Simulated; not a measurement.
Run, RhO₃

Input file of the program:

```yaml
crystal:
  lattice:
    - [2.396156, -4.575646, 0.0]
    - [0.0, 2.915227, -4.263748]
    - [3.170697, 4.575646, 0.0]
  atoms:
    - { symbol: Rh, position: [0.105, 0.895, 0.315] }
    - { symbol: Rh, position: [0.605, 0.395, 0.815] }
    - { symbol: O, position: [0.292, 0.0, 0.0] }
    - { symbol: O, position: [0.0, 0.292, 0.0] }
    - { symbol: O, position: [0.708, 0.708, 0.0] }
    - { symbol: O, position: [0.208, 0.5, 0.5] }
    - { symbol: O, position: [0.792, 0.792, 0.5] }
    - { symbol: O, position: [0.5, 0.208, 0.5] }
  symmetry: { tolerance: 0.0003 }
kpoints:
  mp_grid: { grid: [8, 8, 8], shift: [0, 0, 0] }
  band_path:
    path:
      - [0.0, 0.0, 0.0]
      - [0.0, 0.0, -0.5]
      - [-0.2662606, -0.2662606, -0.5]
      - [-0.2662606, -0.4674788, -0.2337394]
      - [-0.5, 0.0, 0.0]
      - [0.0, 0.0, 0.0]
      - [-0.3668697, -0.3668697, 0.0]
      - [-0.2662606, -0.3668697, -0.3668697]
      - [0.0, -0.5, -0.5]
      - [0.0, 0.0, 0.0]
    npoints: 6
magnetization:
  spin_polarized: false
scf:
  occupations: { method: fermi_dirac }
  lower_state_search: "off"
  max_iter: 200
hamiltonian:
  pseudopotentials: { kind: paw }
  xc: pbe
basis:
  ecutwfc: 420
  fft_grid_basis: typed
output:
  forces: true
  stress: true
  eigenvalues: true
  bader: true
  populations: true
  elf: true
  write_potential: true
  volumetric_format: npy
  dos:
    e_range: [-12, 8]
    de: 0.05
    projected: { site_lists: { O: [O], Rh: [Rh] } }
checkpoint:
  read: saved_state
```

The run starts from an earlier solution of this cell. 

Parts of the output:

```
Pseudopotentials: kind: paw
Pseudopotential: Rh, paw, valence charge 17, recommended cutoff 420 eV (normal), Rh.paw
Pseudopotential: O, paw, valence charge 6, recommended cutoff 420 eV (normal), O.paw
Functional definition: PBE
  exchange = pbe_x(kappa = kappa, mu = beta*pi^2/3)
  correlation = pbe_c(beta = beta)
Crystal: 8 atoms, lattice volume = 108.606 Å³
Basis set: ecut = 420 eV, 2139 PW (Γ), exchange–correlation on 72×72×80 points (8 copies of the dense FFT grid, shifted against one another)
Bands: 43, of which v1, the nominal top of the filled ones, is band 35 counted from 1 (34 counted from 0)
Symmetry: 6 space group operations
Space group: R3c (ITA 161), of the structure as read, at distance tolerance 1.4e-3 Å
k-points: 65 of 512 (time reversal used)
Initial density: read from a saved state, or passed on in memory by an earlier SCF of this step, an earlier step, the calling program or the single point that the run made first
Functional: x = pbe(κ = 0.804, μ = 0.2195), c = pbe(β = 0.0667)
SCF iter   1: F=—  Δρ=4.15e-3  dr2=4.41e-3
SCF iter   2: F=—  Δρ=6.29e-4  dr2=4.39e-4
SCF iter   3: F=—  Δρ=3.63e-4  dr2=1.42e-4
SCF iter   4: F=—  Δρ=1.58e-4  dr2=1.90e-5
SCF iter   5: F=—  Δρ=3.38e-5  dr2=4.06e-7
SCF iter   6: F=—  Δρ=1.03e-5  dr2=1.11e-7
SCF iter   7: F=-16194.6769 eV  Δρ=1.80e-6  dr2=2.98e-9
Free energy (F): -16194.6769 eV
Harris-Foulkes:  -16194.6769 eV  (|F-HF|=3.15e-10)
Internal energy: -16194.3079 eV  (E = F + TS)
E sigma→0 (E₀):  -16194.4924 eV
Entropy (-TS):   -0.3691 eV (-46.132 meV/atom)
Fermi energy:    5.2360 eV
--- Per-component energies (eV) ---
  E_band       = -836.7552
  E_kinetic    = 2136.5993
  E_local      = -7469.6669  (includes V_loc(G=0)·N_el)
  E_nonlocal   = 990.2383
  E_hartree    = 2668.9675
  E_xc         = -866.1147
  E_vxc        = -1094.2728  (∫ρ·V_xc dr)
  E_paw        = -8108.1927  (= ΣΔE_a)
  E_vpaw       = -737.6019  (= ΣTr[D̂ρ^β])
  E_aug_tail   = 0.0155  (compensation charges beyond the density's cutoff)
  E_ewald      = -5546.1542
  E_smearing   = -0.3691  (= −TS)
--- Stress (GPa, compression-positive) ---
      -22.6825       1.3321       0.9108
        1.3321     -24.5286       0.4770
        0.9108       0.4770     -24.9001
  P = ⅓ Tr σ = -24.0371 GPa (-240.371 kbar)
--- Bader charges: 8 sites ---
  site symbol  charge [e]  shift [e]
     0     Rh      1.6309     0.0034
     1     Rh      1.6309     0.0034
     2      O     -0.5436     0.0011
     3      O     -0.5436     0.0011
     4      O     -0.5436     0.0011
     5      O     -0.5436     0.0011
     6      O     -0.5436     0.0011
     7      O     -0.5436     0.0011
```

Origin: a known structure type with other elements, at an estimated volume, so it need not be a known compound. Caveats: many states at the Fermi level without spin polarisation, so a magnetic state may lie lower; atoms or cell far from equilibrium.

Time and hardware: the run behind this (8 atoms in its input) took 1.8 min (wall time) on one thread (processor not recorded). The program was a development build.
